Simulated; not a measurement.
Elements on the sites of an ideal diamond lattice, at a guessed lattice constant:

```xyz
24
Lattice="-5.5481 -5.5481 0.0000 0.0000 5.5481 5.5481 -5.5481 5.5481 -5.5481" Properties=species:S:1:pos:R:3 pbc="T T T"
Si   -2.7741   -2.7741    0.0000
Si   -5.5481    2.7741   -2.7741
Si   -5.5481    2.7740    2.7741
Si   -9.7092    1.3871   -4.1611
Si   -6.9351    1.3870   -1.3870
Si   -4.1611    4.1610   -1.3870
Si   -4.1611    1.3870    1.3870
Si   -1.3870    4.1611    1.3870
Si   -9.7092    4.1611   -1.3870
Si   -6.9351    4.1610    1.3870
Si   -4.1611   -1.3870   -1.3870
Si   -1.3870    1.3870   -1.3870
Ge    0.0000    0.0000    0.0000
Ge   -8.3222    0.0001   -2.7741
Ge   -5.5481   -0.0001    0.0000
Ge   -2.7741    2.7740    0.0000
Ge   -2.7741    0.0000    2.7741
Ge    0.0000    2.7741    2.7741
Ge   -8.3222    2.7741    0.0000
Ge   -5.5481    5.5482    0.0000
Ge   -2.7741    5.5480    2.7741
Ge   -6.9351    4.1611   -4.1611
Ge   -6.9351    6.9352   -1.3870
Ge   -4.1611    6.9351    1.3870
```

Cell and atoms were relaxed without symmetry on coarser meshes and computed once more. These are results of an electronic-structure code, DFT PBE, scalar-relativistic, plane waves, PAW, not measurements.

Settings: cutoff 420 eV, Γ-centred mesh 5×5×4 on the computed 24-atom cell, Gaussian smearing of 0.02 eV; no spin polarisation.

The relaxation ran on 2×2×2 (shifted) and then 3×3×2 k points with a smearing of 0.1 eV, from sites shaken by 0.02 Å.

Task: What does the relaxation give?

Result: A volume of 21.96 Å³/atom and a gap on the mesh of 0.52 eV. It lies 0.02 eV/atom above the elements' standard states (static lattices, no corrections for gases). The atoms leave their sites by 0.04 Å (root mean square) and 0.06 Å at most, and the cell stretches by up to 0.2 % at fixed volume.

```yaml
crystal:
  lattice:
    - [-5.60587, -5.60383, 0.00052]
    - [-0.00204, 5.60538, 5.60764]
    - [-5.59035, 5.58867, -5.58907]
  atoms:
    - { symbol: Si, position: [0.50550, 0.00178, 0.00218] }
    - { symbol: Si, position: [0.33603, 0.17010, 0.66554] }
    - { symbol: Si, position: [0.66711, 0.83363, 0.33247] }
    - { symbol: Si, position: [0.82864, 0.16388, 0.91701] }
    - { symbol: Si, position: [0.66265, 0.33049, 0.58483] }
    - { symbol: Si, position: [0.16822, 0.32971, 0.58520] }
    - { symbol: Si, position: [0.50290, 0.50372, 0.25438] }
    - { symbol: Si, position: [0.99867, 0.49818, 0.25093] }
    - { symbol: Si, position: [0.83214, 0.66663, 0.91723] }
    - { symbol: Si, position: [0.66739, 0.83396, 0.57822] }
    - { symbol: Si, position: [0.50400, 0.99827, 0.24752] }
    - { symbol: Si, position: [0.99506, 0.99771, 0.25013] }
    - { symbol: Ge, position: [0.99496, 0.99807, 0.00037] }
    - { symbol: Ge, position: [0.83205, 0.16511, 0.66658] }
    - { symbol: Ge, position: [0.66591, 0.33169, 0.33466] }
    - { symbol: Ge, position: [0.16638, 0.33216, 0.33410] }
    - { symbol: Ge, position: [0.50475, 0.50134, 0.00510] }
    - { symbol: Ge, position: [0.99470, 0.49704, 0.00056] }
    - { symbol: Ge, position: [0.82773, 0.66442, 0.66659] }
    - { symbol: Ge, position: [0.33695, 0.66465, 0.66347] }
    - { symbol: Ge, position: [0.16733, 0.83378, 0.32702] }
    - { symbol: Ge, position: [0.33639, 0.16422, 0.91657] }
    - { symbol: Ge, position: [0.33672, 0.67027, 0.91890] }
    - { symbol: Ge, position: [0.16859, 0.83715, 0.58265] }
```

The gap is read on a mesh, which can miss the band edges, so it can be too wide.

Cost: 2 runs of about 5.1 core-minutes in all (earlier runs that led there not counted), on Intel Xeon 6975P-C (Granite Rapids) (shared hosts).